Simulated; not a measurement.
Method: DFT PBE, scalar-relativistic, plane waves, PAW. All cells share a 420 eV cutoff and Γ-centred k meshes spaced about 0.3 Å⁻¹ or finer (0.25 for metals, 2π included). No spin polarisation.

These are static total energies at zero pressure.

Compare these two cells of ReP4Au3, each relaxed at this level.

A.

```
Re P Au
1.0
     3.20834    0.00000    0.00000
    -1.60417    2.77850    0.00000
     0.00000    0.00000   15.19425
Re P Au
1 4 3
Direct
  0.00000 0.00000 0.00000
  0.33333 0.66667 0.10326
  0.33333 0.66667 0.62542
  0.33333 0.66667 0.37459
  0.33333 0.66667 0.89674
  0.00000 0.00000 0.50000
  0.66667 0.33333 0.25723
  0.66667 0.33333 0.74277
```

B.

```
Re P Au
1.0
     5.79593    0.00000    0.00000
     0.00000    5.79593    0.00000
     0.00000    0.00000    5.79593
Re P Au
1 4 3
Direct
  0.00000 0.00000 0.00000
  0.23325 0.23325 0.23325
  0.23325 0.76675 0.76675
  0.76675 0.23325 0.76675
  0.76675 0.76675 0.23325
  0.00000 0.00000 0.50000
  0.00000 0.50000 0.00000
  0.50000 0.00000 0.00000
```

Question: Which is lower in energy, and by how much?

Answer: B is lower, by 118 meV/atom. A has space group P-6m2 (No. 187), 16.9 Å³/atom and no gap on its mesh; B has space group P-43m (No. 215), 24.3 Å³/atom and no gap. Counting P atoms around Au and Re (those within 1.25 times the shortest such distance or 1.15 times the sum of covalent radii, 1.27 where that leaves under three; a plus sign parts nearer from farther groups; a slash parts the counts of unlike sites), A has Re 6, Au 3+3/6 and B has Re 4, Au 4. The lower one is the more open, so pressure narrows the difference. Even the lower one lies +0.06 eV/atom against the reference forms of the elements (uncorrected), so neither is stable at this level. Both come from trial cells of a structure search.

Spin–orbit coupling, which can matter for Au and Re, is left out. Trial moments fell under 0.15 μB along the way in P-6m2 and P-43m; another start might hold them. With atoms moved at random, B came back. A had no clear such test and can be a saddle point.

Wall times, where recorded: PBE single point (2 runs, 8 atoms), 5.1 to 9 s each on one thread; PBE cell relaxation (2 runs, 8 atoms), 23 to 38 s each on one thread; PBE phonon run, 73 s on 3 threads. They ran on AMD EPYC 9R45 (Zen 5). Launch command of the longest: `dft run input.yaml --threads 3 --pin off --max-ram 7680MiB --backend cpu --events-out ev --progress --plain --runs-dir out`. Each time covers all that its run computed. The hosts were shared, so the times are rough. The program was a development build.
